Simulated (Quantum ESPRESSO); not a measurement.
**TiAs in Quantum ESPRESSO: the effect of target pressure**

The system is TiAs.

```xyz
2
Lattice="0.0000 2.8816 2.8816 2.8816 0.0000 2.8816 2.8816 2.8816 0.0000" Properties=species:S:1:pos:R:3 pbc="T T T"
Ti    0.0000    0.0000    0.0000
As    4.3224    4.3224    4.3224
```

The cell was built by a generator and needn't be a form met in nature.

Alike in all runs:

* Program: Quantum ESPRESSO 7.5
* Task: phonons
* Functional: LDA
* Potentials or basis: PseudoDojo 0.4.1 SR LDA standard
* Cutoff: 1143 eV
* Density cutoff: 4572 eV
* k mesh: 6 × 6 × 6
* Occupations: cold, width 0.2 eV
* Spin: no spin polarisation

Each run relaxes the cell or the atoms first.

```tsv
target pressure	relaxed volume (Å³/atom)	highest phonon frequency (cm⁻¹)
0 GPa	22.34	304
2 GPa	21.85	314
5 GPa	21.20	328
10 GPa	20.30	348
15 GPa	?	?
```

Task: What does the run with target pressure 15 GPa give?

Result: Relaxed volume 19.55 Å³/atom; highest phonon frequency 366 cm⁻¹.

Worked out: In Murnaghan's law V^(-B') rises as a straight line in P. The other rows fit best with B' = 3.9, V0 = 22.34 Å³/atom and B0 = 86 GPa, which gives 19.56 Å³/atom at 15 GPa, against the run's 19.55. A parabola through the other rows of the highest phonon frequency, of slope 2.82 cm⁻¹ per GPa there, extrapolates to 364 cm⁻¹, against the run's 366.

Caveats: the mesh is thin for the phonons of a metal; the cell is more than 3 GPa from zero pressure, which shifts response properties (some runs); the volume moved by over 15 % at a fixed basis, so the end points are rough (some runs).

Run times: 5 timed runs behind this (LDA phonon) took 5.5 to 6.5 min of wall time each (median 6.3 min), on one thread of Intel Xeon 6975P-C (Granite Rapids). The hosts were shared, so the times are rough.
